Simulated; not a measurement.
## Structure search for ScTiSe3

All numbers below come from DFT PBE, scalar-relativistic, plane waves, PAW. Settings: cutoff 420 eV, Γ-centred meshes spaced at most about 0.3 Å⁻¹, and about 0.25 Å⁻¹ or finer for metals (2π included), Gaussian smearing. Spin is collinear.

The zero of energy is the elements' standard structures at the same level; no fitted shifts are applied.

Temperature and zero-point effects are left out. The comparison covers the computed candidates alone. Weakly bound directions are ill-defined at this level, which has no dispersion term (P4mm at 27.7 Å³/atom), and this can change margins and order among such cells. The reference form of Se is held partly by dispersion forces, which this level lacks. The magnetic state reached may not be the lowest.

Invented guesses were relaxed alike, and ends that match in structure, energy and magnetic state were merged. ΔE counts from the first row. Coordination counts Se atoms around Sc and Ti (those within 1.25 times the shortest such distance or 1.15 times the sum of covalent radii).

| # | reached from | type and space group | atoms | Å³/atom | coordination | ΔE (meV/atom) | gap on mesh (eV) | moments |
| --- | --- | --- | --- | --- | --- | --- | --- | --- |
| 1 | random cell | P4mm (No. 99) | 5 | 27.4 | Sc 4, Ti 5 | 0 | 0.00 | parallel, 0.6 μB |
| 2 | KNO3 type (R32) | R32 (No. 155) | 5 | 26.9 | Sc 6, Ti 3 | 76 | 0.00 | parallel, 0.8 μB |
| 3 | SmSiPt3 type (P4mm) | P4mm (No. 99) | 5 | 27.7 | Sc 5, Ti 4 | 113 | 0.00 | parallel, 0.9 μB |

The lowest: Space group P4mm (No. 99), tetragonal, a = 4.691 Å, c = 6.226 Å. Sc has 4 Se at 2.71 Å; around Ti lie 1 Se at 2.37 Å and 4 Se at 2.57 Å; Se on a site of symmetry 2mm is surrounded by 2 Ti at 2.57 Å and 2 Sc at 2.71 Å; Se on a site of symmetry 4mm has 1 Ti at 2.37 Å. Its energy over the elements is −0.97 eV/atom. It lies below the elements, which doesn't yet make it stable against other compounds or structures. An observed structure of this formula, if there is one, may be missing.

```cif
data_structure
_symmetry_space_group_name_H-M 'P4mm'
_symmetry_Int_Tables_number 99
_cell_length_a 4.6908
_cell_length_b 4.6908
_cell_length_c 6.2256
_cell_angle_alpha 90.000
_cell_angle_beta 90.000
_cell_angle_gamma 90.000
_cell_volume 136.98
loop_
_atom_site_label
_atom_site_type_symbol
_atom_site_symmetry_multiplicity
_atom_site_Wyckoff_symbol
_atom_site_fract_x
_atom_site_fract_y
_atom_site_fract_z
_atom_site_occupancy
Sc1 Sc 1 b 0.50000 0.50000 0.62575 1
Ti1 Ti 1 a 0.00000 0.00000 0.24231 1
Se1 Se 2 c 0.50000 0.00000 0.40913 1
Se2 Se 1 a 0.00000 0.00000 0.86176 1
```

The second: Space group R32 (No. 155), trigonal, a = 6.630 Å, c = 10.587 Å. Sc is surrounded by 6 Se at 2.75 Å; Ti is surrounded by 3 Se at 2.42 Å; Se has 1 Ti at 2.42 Å and 2 Sc at 2.75 Å. Counting Se atoms around Sc and Ti, the first has Sc 4, Ti 5 and the second has Sc 6, Ti 3. Cells relaxed within their symmetry can be saddle points. Some types were kept out of the candidates beforehand, so the set may lack a known form.
